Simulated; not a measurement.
TaH: a bulk modulus from differences

The cell was found from a proposed guess, not taken from experiment.

Theory: DFT PBE, scalar-relativistic, plane waves, PAW. The final run on the 4-atom cell used 420 eV, a Γ-centred 12×12×8 mesh, 0.10 eV smearing and no spin polarisation.

```
Ta H
1.0
     1.75412   -2.41753    0.00000
     1.75412    2.41753    0.00000
     0.00000    0.00000    4.88009
Ta H
2 2
Direct
  0.00000 0.50000 0.00000
  0.50000 0.00000 0.50000
  0.00000 0.00000 0.25000
  0.00000 0.00000 0.75000
```

The cell was set to several volumes, with shape and atoms relaxed at each where symmetry leaves them free. Pressure is positive in compression, and energies count from the lowest row. No row has a gap on its mesh.

```csv
row,V (Å³/atom),P (GPa),ΔE (meV/atom)
1,9.106,33.27,115.7
2,9.416,?,?
3,9.727,14.11,25.9
4,10.037,6.52,6.1
5,10.347,0.00,0.0
6,10.658,-5.58,5.6
7,10.968,-10.37,21.2
8,11.382,-15.71,55.2
```

Task: Find B = −V·ΔP/ΔV from rows 4 and 6 and from rows 1 and 3, and from the two its slope B′ and its value B0 at zero pressure.

Result: Rows 4 and 6 give −(10.037 + 10.658)/2 × (-5.58 − (6.52))/(10.658 − 10.037) = 201.6 GPa at a mean pressure of 0.47 GPa. Rows 1 and 3 give −(9.106 + 9.727)/2 × (14.11 − (33.27))/(9.727 − 9.106) = 290.5 GPa at a mean pressure of 23.69 GPa. So B′ = (290.5 − 201.6)/(23.69 − (0.47)) = 3.83 and B0 = 201.6 − 3.83 × (0.47) = 199.8 GPa. A third-order Birch–Murnaghan fit to all the energies gives B0 = 200.8 GPa and B′ = 4.1.

Task: Estimate the pressure and energy of row 2.

Result: From row 5, V0 = 10.347 × (1 + (0.00)/199.8) = 10.347 Å³/atom. Murnaghan's form P = (B0/B′)·[(V0/V)^B′ − 1] gives (199.8/3.83) × [(10.347/9.416)^3.83 − 1] = 22.69 GPa; the computed pressure is 22.95 GPa, so the estimate is off by -0.26 GPa. The work of compression from row 3, with the mean of the two pressures, gives ΔE = 25.9 + (22.69 + 14.11)/2 × (9.727 − 9.416)/160.2 × 1000 = 61.6 meV/atom (1 eV/Å³ = 160.2 GPa); the computed value is 61.6 meV/atom.

These runs have no spin–orbit coupling, which can matter for Ta. All volumes keep the k mesh of the relaxed cell. A later test with randomly moved atoms came back to the same energy, though modes that don't fit the test's cell weren't probed.

Wall time of the runs with 4 atoms in the input, where recorded: PBE cell relaxation (2 runs), 9 to 46 s each; PBE fixed-volume relaxation (7 runs), 27 to 32 s each. They ran on one thread of AMD EPYC 7R43 (Zen 3). Launch command: `dft run input.yaml --threads 1 --pin off --max-ram 2560MiB --backend cpu --events-out ev --progress --plain --runs-dir out`. Each time covers all that its run computed. The hosts were shared with other jobs. The program was a development build.
